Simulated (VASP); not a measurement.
# AgCl (Fm-3m) in VASP: a series of runs

Runs on AgCl. Level: PBE+D3(BJ). Tasks: relaxation of cell and atoms, single point.

Everything below comes from runs of VASP 6.6.1. Logs are shortened: lines on timing, memory, paths and dates and some standing lists are left out, and cuts for length are marked.

**Experimental background.**

A printed reference work, data compilation reports, for a bulk crystal of AgCl: band gap 3.249 eV (indirect).

The results are compared with them further down.

## (1) The cell of the first run

Symmetry: Fm-3m, No. 225, cubic system. The conventional cell has a = 5.470 Å, b = 5.470 Å, c = 5.470 Å, α = 90.00°, β = 90.00°, γ = 90.00°. Ag (site symmetry m-3m) has 6 Cl at 2.73 Å within 3.6 Å. Cl (site symmetry m-3m) has 6 Ag at 2.73 Å within 3.6 Å.

## (2) Relaxation of cell and atoms, PBE+D3(BJ)

File INCAR:

```
ALGO = Normal ; EDIFF = 1E-7
EDIFFG = -0.002 ; ENCUT = 500
GGA = PE ; GGA_COMPAT = False
IBRION = 2 ; ISIF = 3
ISMEAR = 0 ; IVDW = 12
LASPH = True ; LCHARG = False
LREAL = False ; LWAVE = False
NELM = 120 ; NELMIN = 4
NSW = 100 ; PREC = Accurate
SIGMA = 0.02
```

File KPOINTS:

```
k-points
0
Gamma
  8 8 8
```

File POSCAR:

```
AgCl
1.0
    0.0000000000      2.7350000000      2.7350000000
    2.7350000000      0.0000000000      2.7350000000
    2.7350000000      2.7350000000      0.0000000000
Ag Cl
1 1
Direct
    0.0000000000      0.0000000000      0.0000000000
    0.5000000000      0.5000000000      0.5000000000
```

Potentials or basis: VASP PAW PBE potentials, release 64 (Ag, Cl).

Run with:

```bash
cat potpaw_PBE.64/Ag/POTCAR potpaw_PBE.64/Cl/POTCAR > POTCAR
mpirun -np 1 vasp_std > vasp.out
```

OUTCAR:

```text
EDIFF = 1E-7
   EDIFFG = -0.002
   ENCUT = 500
   GGA = PE
   IBRION = 2
   ISIF = 3
   ISMEAR = 0
   IVDW = 12
   LASPH = True
   LREAL = False
   NELM = 120
   NELMIN = 4
   NSW = 100
   PREC = Accurate
 IVDW          = 12

 ion  position               nearest neighbor table
   1  0.000  0.000  0.000-   2 2.73   2 2.73   2 2.73   2 2.73   2 2.73   2 2.73
   2  0.500  0.500  0.500-   1 2.73   1 2.73   1 2.73   1 2.73   1 2.73   1 2.73

  LATTYP: Found a face centered cubic cell.
 ALAT       =     5.4700000000

  Lattice vectors:

 A1 = (   0.0000000000,   2.7350000000,   2.7350000000)
 A2 = (   2.7350000000,   0.0000000000,   2.7350000000)
 A3 = (   2.7350000000,   2.7350000000,   0.0000000000)

Analysis of symmetry for initial positions (statically):
=====================================================================
 Subroutine PRICEL returns:
 Original cell was already a primitive cell.

 Routine SETGRP: Setting up the symmetry group for a
 face centered cubic supercell.

 Subroutine GETGRP returns: Found 48 space group operations
 (whereof 48 operations were pure point group operations)
 out of a pool of 48 trial point group operations.

The static configuration has the point symmetry O_h .

Analysis of symmetry for dynamics (positions and initial velocities):
=====================================================================
 Subroutine PRICEL returns:
 Original cell was already a primitive cell.

 Routine SETGRP: Setting up the symmetry group for a
 face centered cubic supercell.

 Subroutine GETGRP returns: Found 48 space group operations
 (whereof 48 operations were pure point group operations)
 out of a pool of 48 trial point group operations.

The dynamic configuration has the point symmetry O_h .

 Subroutine INISYM returns: Found 48 space group operations
 (whereof 48 operations are pure point group operations),
 and found     1 'primitive' translations

----------------------------------------------------------------------------------------

                                     Primitive cell

  volume of cell :      40.9168

  direct lattice vectors                    reciprocal lattice vectors
     0.000000000  2.735000000  2.735000000    -0.182815356  0.182815356  0.182815356
     2.735000000  0.000000000  2.735000000     0.182815356 -0.182815356  0.182815356
     2.735000000  2.735000000  0.000000000     0.182815356  0.182815356 -0.182815356

  length of vectors
     3.867874093  3.867874093  3.867874093     0.316645486  0.316645486  0.316645486

  position of ions in fractional coordinates (direct lattice)
     0.000000000  0.000000000  0.000000000
     0.500000000  0.500000000  0.500000000

  ion indices of the primitive-cell ions
   primitive index   ion index
[... 73 lines left out ...]
   NELM   =    120;   NELMIN=  4; NELMDL= -5     # of ELM steps
   EDIFF  = 0.1E-06   stopping-criterion for ELM
   LREAL  =      F    real-space projection
   EDIFFG = -.2E-02   stopping-criterion for IOM
   NSW    =    100    number of steps for IOM
   IBRION =      2    ionic relax: 0-MD 1-quasi-New 2-CG
   NFREE  =      1    steps in history (QN), initial steepest desc. (CG)
   ISIF   =      3    stress and relaxation
   ISYM   =      2    0-nonsym 1-usesym 2-fastsym
   POTIM  = 0.5000    time-step for ionic-motion
   TEBEG  =    0.0;   TEEND  =   0.0 temperature during run
   PSTRESS=    0.0 pullay stress
   NELECT =      18.0000    total number of electrons
   NUPDOWN=      -1.0000    fix difference up-down
   EMIN   =  10.00;   EMAX   =-10.00  energy-range for DOS
   EFERMI =   0.00;   METHOD = LEGACY
   ISMEAR =     0;   SIGMA  =   0.02  broadening in eV -4-tet -1-fermi 0-gaus
   EFERMI_NEDOS =   21; number of points for ismear=-14 and -15
   IALGO  =     38    algorithm
   IMIX   =      4    mixing-type and parameters
     AMIX     =   0.40;   BMIX     =  1.00
     AMIX_MAG =   1.60;   BMIX_MAG =  1.00
  volume/ion in A,a.u.               =      20.46       138.06
  Fermi-wavevector in a.u.,A,eV,Ry     =   1.245083  2.352866 21.092186  1.550232
  Thomas-Fermi vector in A             =   2.379321
   LORBIT       =      0    0 simple, 1 ext, 2 COOP (PROOUT), +10 PAW based schemes
   GGA     = PE    functional components
   LHFCALC =     F    Hartree Fock is set to
   AEXX    =    0.0000 exact exchange contribution
   IVDW    =    12    specifies the selected vdW correction
   LEPSILON=     F    determine dielectric tensor
   LRPA    =     F    only Hartree local field effects (RPA)
 conjugate gradient relaxation of ions
 non-spin polarized calculation
 Gauss-broadening in eV      SIGMA  =   0.02
  energy-cutoff  :      500.00
  volume of cell :       40.92
 maximum number of plane-waves:      1056
   NGX = 15   NGY = 15   NGZ = 15

--------------------------------------- Ionic step        1  -------------------------------------------

 number of electron      18.0000000 magnetization

 Free energy of the ion-electron system (eV)
  ---------------------------------------------------
  ext. energy  EPLUGINS =         0.00000000
  ---------------------------------------------------
  free energy    TOTEN  =        -5.36561176 eV

  energy without entropy =       -5.36561176  energy(sigma->0) =       -5.36561176

------------------------ aborting loop because EDIFF is reached ----------------------------------------

 Edisp (eV)   -0.69144

 E8    (eV) :    -0.2774
[... 71 lines left out ...]
--------------------------------------- Ionic step        3  -------------------------------------------

 number of electron      17.9999995 magnetization

 Free energy of the ion-electron system (eV)
  ---------------------------------------------------
  ext. energy  EPLUGINS =         0.00000000
  ---------------------------------------------------
  free energy    TOTEN  =        -5.38166736 eV

  energy without entropy =       -5.38166736  energy(sigma->0) =       -5.38166736

 E-fermi :   4.2520     XC(G=0): -10.0818

 val. band max:        4.1017543920   @ k =   0.5000   0.0000   0.0000
 cond. band min:       5.0060973451   @ k =   0.0000   0.0000   0.0000
 fundamental gap:      0.9043429531
 Fermi energy:         4.2519956929

 k-point     1 :       0.0000    0.0000    0.0000
  band No.  band energies     occupation
      1     -11.1980      2.00000
      2       1.5714      2.00000
      3       1.5714      2.00000
      4       1.5714      2.00000
      5       1.6136      2.00000
      6       1.6136      2.00000
      7       1.6866      2.00000
      8       1.6866      2.00000
      9       1.6866      2.00000
     10       5.0061      0.00000
     11      14.9467      0.00000
     12      14.9467      0.00000
     13      14.9467      0.00000
[... 354 lines left out ...]
  band No.  band energies     occupation
      1     -10.7024      2.00000
      2      -0.8973      2.00000
      3      -0.1340      2.00000
      4      -0.0842      2.00000
      5       1.8904      2.00000
      6       1.9606      2.00000
      7       2.2181      2.00000
      8       3.0814      2.00000
      9       3.5955      2.00000
     10       9.1126      0.00000
     11       9.7563      0.00000
     12      12.2179      0.00000
     13      12.6354      0.00000

 [... further k-points ...]

------------------------ aborting loop because EDIFF is reached ----------------------------------------

 Edisp (eV)   -0.67792

 E8    (eV) :    -0.2721
[... 25 lines left out ...]
  FREE ENERGIE OF THE ION-ELECTRON SYSTEM (eV)
  ---------------------------------------------------
  free  energy   TOTEN  =        -6.0595919654 eV

  energy  without entropy=       -6.0595919654  energy(sigma->0) =       -6.05959197

 reached required accuracy - stopping structural energy minimisation
```

CONTCAR:

```text
AgCl
   1.00000000000000
    -0.0000000000000000    2.7527725753313903    2.7527725753313903
     2.7527725753313903   -0.0000000000000000    2.7527725753313903
     2.7527725753313903    2.7527725753313903    0.0000000000000000
  Ag              Cl
     1     1
Direct
     0.0000000000000000    0.0000000000000000    0.0000000000000000
     0.5000000000000000    0.5000000000000000    0.5000000000000000

  0.00000000E+00  0.00000000E+00  0.00000000E+00
  0.00000000E+00  0.00000000E+00  0.00000000E+00
```

Run time: 36 s. Hardware: 1 thread of Intel Xeon 8481C, shared host; peak memory 0.17 GiB.

Results:

```
Free energy                           : -6.0596 eV
Relaxed volume                        : 20.86 Å³/atom
Relaxed cell                          : a = 3.893 Å, b = 3.893 Å, c = 3.893 Å, α = 60.00°, β = 60.00°, γ = 60.00°
Space group after relaxing (to 0.1 Å) : Fm-3m (No. 225)
Energy gained by relaxing             : 1.3 meV/atom
Ionic steps                           : 3
Pressure after relaxing               : 0.0 GPa
Band gap on the k mesh                : 0.90 eV (least direct gap 3.25 eV)
Dispersion energy per atom            : -0.339 eV
```

Step by step:
```
step  energy change (eV)  largest force (eV/Å)  pressure (GPa)  volume (Å³)
   1              0.0000                0.0000            1.04        40.92
   2             -0.0025                0.0000            0.02        41.71
   3             -0.0025                0.0000            0.00        41.72
```

Final structure:
```
CELL_PARAMETERS angstrom
0.00000 2.75277 2.75277
2.75277 0.00000 2.75277
2.75277 2.75277 0.00000
ATOMIC_POSITIONS crystal
Ag 0.00000 0.00000 0.00000
Cl 0.50000 0.50000 0.50000
```

A k mesh can miss the band edges. Zero-point motion and thermal expansion aren't in these numbers.

## (3) Single point, PBE+D3(BJ)

This run uses another cell than the first one, of 20.92 Å³/atom.

File INCAR:

```
SYSTEM = AgCl
PREC = Accurate
ENCUT = 500
EDIFF = 1E-6
ISMEAR = 0
SIGMA = 0.02
LREAL = .False.
LASPH = .True.
NELM = 120
ALGO = Normal
ISIF = 2
LWAVE = .False.
LCHARG = .False.
GGA = PE
IVDW = 12
NBANDS = 16
GGA_COMPAT = .False.
```

File KPOINTS:

```
Automatic mesh
0
Gamma
  8 8 8
  0 0 0
```

File POSCAR:

```
AgCl
1.0
    0.0000000000      2.7554153747      2.7554153747
    2.7554153747      0.0000000000      2.7554153747
    2.7554153747      2.7554153747      0.0000000000
Ag Cl
1 1
Direct
    0.0000000000      0.0000000000      0.0000000000
    0.5000000000      0.5000000000      0.5000000000
```

Potentials or basis: VASP PAW PBE potentials, release 64 (Ag, Cl).

Run with:

```bash
cat potpaw_PBE.64/Ag/POTCAR potpaw_PBE.64/Cl/POTCAR > POTCAR
mpirun -np 1 vasp_std > vasp.out
```

It took 9.5 s on 1 thread of Intel Xeon 8481C, shared host; peak memory 0.17 GiB.

The run converged. Its results:

```yaml
Free_energy: -6.0600 eV
Pressure: -0.2 GPa
Band_gap_on_the_k_mesh: 0.90 eV (least direct gap 3.24 eV)
Dispersion_energy_per_atom: -0.338 eV
```

Levels at points of the mesh, in eV from the valence-band top:
```csv
k point,band 6,band 7,band 8,band 9,band 10,band 11,band 12,band 13
"(0.00, 0.00, 0.00)",-2.48,-2.40,-2.40,-2.40,0.90,10.85,10.85,10.85
"(0.50, 0.00, 0.00)",-2.13,-1.81,0.00,0.00,4.19,6.64,7.64,7.64
"(0.50, 0.50, 0.00)",-2.28,-2.01,-2.01,-1.91,2.35,8.00,8.70,11.61
```

## (4) Single point, PBE+D3(BJ)

INCAR, as its differences from that of step 3:

```diff
@@ -5,3 +5,3 @@
 ISMEAR = 0
-SIGMA = 0.02
+SIGMA = 0.1
 LREAL = .False.
```

File KPOINTS:

```
Automatic mesh
0
Gamma
  6 6 6
  0 0 0
```

File POSCAR:

```
AgCl
1.0
    0.0000000000      2.7350000000      2.7350000000
    2.7350000000      0.0000000000      2.7350000000
    2.7350000000      2.7350000000      0.0000000000
Ag Cl
1 1
Direct
    0.0000000000      0.0000000000      0.0000000000
    0.5000000000      0.5000000000      0.5000000000
```

Potentials or basis: VASP PAW PBE potentials, release 64 (Ag, Cl).

Run with:

```bash
cat potpaw_PBE.64/Ag/POTCAR potpaw_PBE.64/Cl/POTCAR > POTCAR
mpirun -np 1 vasp_std > vasp.out
```

OUTCAR:

```text
SYSTEM = AgCl
   PREC = Accurate
   ENCUT = 500
   EDIFF = 1E-6
   ISMEAR = 0
   LREAL = .False.
   LASPH = .True.
   NELM = 120
   ISIF = 2
   GGA = PE
   IVDW = 12
 IVDW          = 12

 ion  position               nearest neighbor table
   1  0.000  0.000  0.000-   2 2.73   2 2.73   2 2.73   2 2.73   2 2.73   2 2.73
   2  0.500  0.500  0.500-   1 2.73   1 2.73   1 2.73   1 2.73   1 2.73   1 2.73

  LATTYP: Found a face centered cubic cell.
 ALAT       =     5.4700000000

  Lattice vectors:

 A1 = (   0.0000000000,   2.7350000000,   2.7350000000)
 A2 = (   2.7350000000,   0.0000000000,   2.7350000000)
 A3 = (   2.7350000000,   2.7350000000,   0.0000000000)

Analysis of symmetry for initial positions (statically):
=====================================================================
 Subroutine PRICEL returns:
 Original cell was already a primitive cell.

 Routine SETGRP: Setting up the symmetry group for a
 face centered cubic supercell.

 Subroutine GETGRP returns: Found 48 space group operations
 (whereof 48 operations were pure point group operations)
 out of a pool of 48 trial point group operations.

The static configuration has the point symmetry O_h .

Analysis of symmetry for dynamics (positions and initial velocities):
[... 154 lines left out ...]
 fundamental gap:      0.9019264299
 Fermi energy:         4.8248254635

 k-point     1 :       0.0000    0.0000    0.0000
  band No.  band energies     occupation
      1     -11.0777      2.00000
      2       1.7429      2.00000
      3       1.7429      2.00000
      4       1.7429      2.00000
      5       1.7864      2.00000
      6       1.7864      2.00000
[... 281 lines left out ...]
      3       0.0773      2.00000
      4       0.3759      2.00000
      5       2.0294      2.00000
      6       2.2815      2.00000
[... 8 lines left out ...]
     15      18.7501      0.00000
     16      19.5051      0.00000

------------------------ aborting loop because EDIFF is reached ----------------------------------------

 Edisp (eV)   -0.69144

 E8    (eV) :    -0.2774

  FORCE on cell =-STRESS in cart. coord.  units (eV):
  Direction    XX          YY          ZZ          XY          YZ          ZX
  --------------------------------------------------------------------------------------
  -------------------------------------------------------------------------------------
  Total       0.26490     0.26490     0.26490     0.00000     0.00000     0.00000
  in kB      10.37283    10.37283    10.37283     0.00000     0.00000     0.00000
  external pressure =       10.37 kB  Pullay stress =        0.00 kB

 VOLUME and BASIS-vectors are now :
 -----------------------------------------------------------------------------
  energy-cutoff  :      500.00
  volume of cell :       40.92
      direct lattice vectors                 reciprocal lattice vectors
     0.000000000  2.735000000  2.735000000    -0.182815356  0.182815356  0.182815356
     2.735000000  0.000000000  2.735000000     0.182815356 -0.182815356  0.182815356
     2.735000000  2.735000000  0.000000000     0.182815356  0.182815356 -0.182815356

 POSITION                                       TOTAL-FORCE (eV/Angst)
 -----------------------------------------------------------------------------------
      0.00000      0.00000      0.00000        -0.000000      0.000000     -0.000000
      2.73500      2.73500      2.73500         0.000000      0.000000      0.000000
 -----------------------------------------------------------------------------------
    total drift:                                0.000000      0.000000      0.000000

  FREE ENERGIE OF THE ION-ELECTRON SYSTEM (eV)
  ---------------------------------------------------
  free  energy   TOTEN  =        -6.0564876884 eV

  energy  without entropy=       -6.0564876884  energy(sigma->0) =       -6.05648769
```

stdout:

```text
POSCAR found type information on POSCAR AgCl
 POSCAR found :  2 types and       2 ions
 scaLAPACK will be used
 LDA part: xc-table for (Slater+PW92), standard interpolation
 POSCAR, INCAR and KPOINTS ok, starting setup
 FFT: planning ... GRIDC
 FFT: planning ... GRID_SOFT
 FFT: planning ... GRID
 WAVECAR not read
 entering main loop
```

It took 9.3 s on 1 thread of Intel Xeon 8481C, shared host; peak memory 0.17 GiB.

Results:

```
Free energy                : -6.0565 eV
Pressure                   : 1.0 GPa
Band gap on the k mesh     : 0.90 eV (least direct gap 3.40 eV)
Dispersion energy per atom : -0.346 eV
```

## (5) Summary

```tsv
task	cell	k mesh	smearing	gap on the mesh (eV)	pressure (GPa)
relaxation of cell and atoms	relaxed from a = 3.868 Å, angles 60.0°, 2 atoms	8 × 8 × 8	gaussian 0.02 eV	0.90	0.0
single point	a = 3.897 Å, angles 60.0°, 2 atoms	8 × 8 × 8	gaussian 0.02 eV	0.90	-0.2
single point	a = 3.868 Å, angles 60.0°, 2 atoms	6 × 6 × 6	gaussian 0.1 eV	0.90	1.0
```

Alike in all rows: level PBE+D3(BJ); potentials or basis VASP PAW PBE potentials, release 64 (Ag, Cl); no spin polarisation; cutoff (eV) 500.

Absolute energies hang on the potentials; compare differences alone.

## (6) Comparison with measurements

Step 3. Measured gap of AgCl: 3.249 eV (indirect; a printed reference work, data compilation). This calculation gives 0.90 eV (-2.34 eV). So large a miss can be the level of theory's own, or it may mean another phase, state or a wrong row. Spin-orbit coupling on Ag is left out. The value is that of PBE+D3(BJ) on a finite k mesh, which can miss the band edges, without temperature or zero-point motion. Semilocal functionals fall short of measured gaps as a rule.
